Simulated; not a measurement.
Input, command and steps of a relaxation.

```yaml
crystal:
  lattice:
    - [3.1079692595, 0.0, 0.0]
    - [-1.5539846298, 2.6915803329, 0.0]
    - [0.0, 0.0, 16.2410996034]
  atoms:
    - { symbol: Li, position: [0.0, 0.0, 0.16] }
    - { symbol: Li, position: [0.0, 0.0, 0.66] }
    - { symbol: Li, position: [0.0, 0.0, 0.34] }
    - { symbol: Li, position: [0.0, 0.0, 0.84] }
    - { symbol: Al, position: [0.3333333333, 0.6666666667, 0.25] }
    - { symbol: Al, position: [0.6666666667, 0.3333333333, 0.75] }
    - { symbol: Bi, position: [0.0, 0.0, 0.0] }
    - { symbol: Bi, position: [0.0, 0.0, 0.5] }
basis:
  ecutwfc: 420
kpoints:
  mp_grid: { grid: [6, 6, 1] }
hamiltonian:
  xc: pbe
scf:
  occupations: { method: gaussian, width: 0.1 }
  lower_state_search: "off"
output:
  forces: true
  stress: true
  eigenvalues: true
relax:
  adjacent_minimum: "off"
  f_tol: 0.04
  max_steps: 70
  cell: { stress_tol: 0.4 }
```

```bash
dft run input.yaml --threads 1 --pin off --max-ram 2560MiB --backend cpu --events-out ev --progress --plain --runs-dir out
```

Level of theory: DFT PBE, scalar-relativistic, plane waves, PAW.

Of 10 frames 9 are shown, positions in Å and forces in eV/Å; the SCF threshold varies from step to step. Steps run on the plane waves of an earlier cell, with a Pulay correction in the pressure. The basis is chosen afresh for the last frame, the zero of the energies, and at times for earlier ones too; energy and pressure can step there, also at an unchanged geometry. Here that happened at step 7 (-10 meV/atom, 0.6 GPa); frames between the last choice of the basis and such a step carry an error that grows, as the cell changes, to that size.

```xyz
8
Lattice="3.1080 0.0000 0.0000 -1.5540 2.6916 0.0000 0.0000 0.0000 16.2411" Properties=species:S:1:pos:R:3:forces:R:3 pbc="T T T" step=1 free_energy_over_end_meV_per_atom=524.64 pressure_GPa=20.83
Li    0.0000    0.0000    2.5986    0.0000    0.0000   -1.8252
Li    0.0000    0.0000   10.7191    0.0000    0.0000   -1.8252
Li    0.0000    0.0000    5.5220    0.0000    0.0000    1.8252
Li    0.0000    0.0000   13.6425    0.0000    0.0000    1.8252
Al    0.0000    1.7944    4.0603    0.0000    0.0000    0.0000
Al    1.5540    0.8972   12.1808    0.0000    0.0000    0.0000
Bi    0.0000    0.0000    0.0000    0.0000    0.0000    0.0000
Bi    0.0000    0.0000    8.1205    0.0000    0.0000    0.0000
8
Lattice="3.2242 0.0000 0.0000 -1.6121 2.7922 0.0000 0.0000 0.0000 17.0498" Properties=species:S:1:pos:R:3:forces:R:3 pbc="T T T" step=2 free_energy_over_end_meV_per_atom=264.20 pressure_GPa=10.47
Li    0.0000    0.0000    2.6681    0.0000    0.0000   -1.2174
Li    0.0000    0.0000   11.1930    0.0000    0.0000   -1.2174
Li    0.0000    0.0000    5.8568    0.0000    0.0000    1.2174
Li    0.0000    0.0000   14.3817    0.0000    0.0000    1.2174
Al    0.0000    1.8615    4.2625    0.0000    0.0000    0.0000
Al    1.6121    0.9307   12.7874    0.0000    0.0000    0.0000
Bi    0.0000    0.0000    0.0000    0.0000    0.0000    0.0000
Bi    0.0000    0.0000    8.5249    0.0000    0.0000    0.0000
8
Lattice="3.2578 0.0000 0.0000 -1.6289 2.8213 0.0000 0.0000 0.0000 17.8475" Properties=species:S:1:pos:R:3:forces:R:3 pbc="T T T" step=3 free_energy_over_end_meV_per_atom=123.24 pressure_GPa=5.86
Li    0.0000    0.0000    2.7003    0.0000    0.0000   -0.7784
Li    0.0000    0.0000   11.6241    0.0000    0.0000   -0.7784
Li    0.0000    0.0000    6.2235    0.0000    0.0000    0.7784
Li    0.0000    0.0000   15.1472    0.0000    0.0000    0.7784
Al    0.0000    1.8809    4.4619    0.0000    0.0000    0.0000
Al    1.6289    0.9404   13.3857    0.0000    0.0000    0.0000
Bi    0.0000    0.0000    0.0000    0.0000    0.0000    0.0000
Bi    0.0000    0.0000    8.9238    0.0000    0.0000    0.0000
8
Lattice="3.2610 0.0000 0.0000 -1.6305 2.8241 0.0000 0.0000 0.0000 18.6404" Properties=species:S:1:pos:R:3:forces:R:3 pbc="T T T" step=4 free_energy_over_end_meV_per_atom=43.60 pressure_GPa=3.26
Li    0.0000    0.0000    2.7269    0.0000    0.0000   -0.2966
Li    0.0000    0.0000   12.0471    0.0000    0.0000   -0.2966
Li    0.0000    0.0000    6.5933    0.0000    0.0000    0.2966
Li    0.0000    0.0000   15.9135    0.0000    0.0000    0.2966
Al    0.0000    1.8827    4.6601    0.0000    0.0000    0.0000
Al    1.6305    0.9414   13.9803    0.0000    0.0000    0.0000
Bi    0.0000    0.0000    0.0000    0.0000    0.0000    0.0000
Bi    0.0000    0.0000    9.3202    0.0000    0.0000    0.0000
8
Lattice="3.2735 0.0000 0.0000 -1.6367 2.8349 0.0000 0.0000 0.0000 19.4323" Properties=species:S:1:pos:R:3:forces:R:3 pbc="T T T" step=5 free_energy_over_end_meV_per_atom=13.97 pressure_GPa=0.95
Li    0.0000    0.0000    2.7885    0.0000    0.0000   -0.0662
Li    0.0000    0.0000   12.5046    0.0000    0.0000   -0.0662
Li    0.0000    0.0000    6.9277    0.0000    0.0000    0.0662
Li    0.0000    0.0000   16.6438    0.0000    0.0000    0.0662
Al    0.0000    1.8899    4.8581    0.0000    0.0000    0.0000
Al    1.6367    0.9450   14.5742    0.0000    0.0000    0.0000
Bi    0.0000    0.0000    0.0000    0.0000    0.0000    0.0000
Bi    0.0000    0.0000    9.7161    0.0000    0.0000    0.0000
8
Lattice="3.2850 0.0000 0.0000 -1.6425 2.8449 0.0000 0.0000 0.0000 19.6688" Properties=species:S:1:pos:R:3:forces:R:3 pbc="T T T" step=6 free_energy_over_end_meV_per_atom=11.96 pressure_GPa=0.13
Li    0.0000    0.0000    2.8066    0.0000    0.0000   -0.0101
Li    0.0000    0.0000   12.6409    0.0000    0.0000   -0.0101
Li    0.0000    0.0000    7.0278    0.0000    0.0000    0.0101
Li    0.0000    0.0000   16.8622    0.0000    0.0000    0.0101
Al    0.0000    1.8966    4.9172    0.0000    0.0000    0.0000
Al    1.6425    0.9483   14.7516    0.0000    0.0000    0.0000
Bi    0.0000    0.0000    0.0000    0.0000    0.0000    0.0000
Bi    0.0000    0.0000    9.8344    0.0000    0.0000    0.0000
8
Lattice="3.2850 0.0000 0.0000 -1.6425 2.8449 0.0000 0.0000 0.0000 19.6688" Properties=species:S:1:pos:R:3:forces:R:3 pbc="T T T" step=7 free_energy_over_end_meV_per_atom=1.94 pressure_GPa=0.77
Li    0.0000    0.0000    2.8066    0.0000    0.0000   -0.0059
Li    0.0000    0.0000   12.6409    0.0000    0.0000   -0.0059
Li    0.0000    0.0000    7.0278    0.0000    0.0000    0.0059
Li    0.0000    0.0000   16.8622    0.0000    0.0000    0.0059
Al    0.0000    1.8966    4.9172    0.0000    0.0000    0.0000
Al    1.6425    0.9483   14.7516    0.0000    0.0000    0.0000
Bi    0.0000    0.0000    0.0000    0.0000    0.0000    0.0000
Bi    0.0000    0.0000    9.8344    0.0000    0.0000    0.0000
8
Lattice="3.2961 0.0000 0.0000 -1.6480 2.8545 0.0000 0.0000 0.0000 19.8908" Properties=species:S:1:pos:R:3:forces:R:3 pbc="T T T" step=8 free_energy_over_end_meV_per_atom=0.22 pressure_GPa=0.19
Li    0.0000    0.0000    2.8338    0.0000    0.0000    0.0091
Li    0.0000    0.0000   12.7792    0.0000    0.0000    0.0091
Li    0.0000    0.0000    7.1116    0.0000    0.0000   -0.0091
Li    0.0000    0.0000   17.0570    0.0000    0.0000   -0.0091
Al    0.0000    1.9030    4.9727    0.0000    0.0000    0.0000
Al    1.6480    0.9515   14.9181    0.0000    0.0000    0.0000
Bi    0.0000    0.0000    0.0000    0.0000    0.0000    0.0000
Bi    0.0000    0.0000    9.9454    0.0000    0.0000    0.0000
8
Lattice="3.2987 0.0000 0.0000 -1.6493 2.8567 0.0000 0.0000 0.0000 19.9893" Properties=species:S:1:pos:R:3:forces:R:3 pbc="T T T" step=10 free_energy_over_end_meV_per_atom=0.00 pressure_GPa=-0.02
Li    0.0000    0.0000    2.8501    0.0000    0.0000    0.0042
Li    0.0000    0.0000   12.8447    0.0000    0.0000    0.0042
Li    0.0000    0.0000    7.1446    0.0000    0.0000   -0.0042
Li    0.0000    0.0000   17.1392    0.0000    0.0000   -0.0042
Al    0.0000    1.9045    4.9973    0.0000    0.0000    0.0000
Al    1.6493    0.9522   14.9920    0.0000    0.0000    0.0000
Bi    0.0000    0.0000    0.0000    0.0000    0.0000    0.0000
Bi    0.0000    0.0000    9.9946    0.0000    0.0000    0.0000
```

The start puts this composition into another compound's structure type, which needn't suit it. The cell swells from 17.0 to 23.5 Å³ an atom, so the end can be far from any stable crystal. At the end the space group is P6_3/mmc (tolerance 0.05 Å).

It took 22 s on 1 thread of Intel(R) Xeon(R) Platinum 8488C (Sapphire Rapids), with other jobs on the host, peak memory 0.46 GiB.

The k mesh is coarse. Spin–orbit coupling is left out, which can shift energies with elements as heavy as these.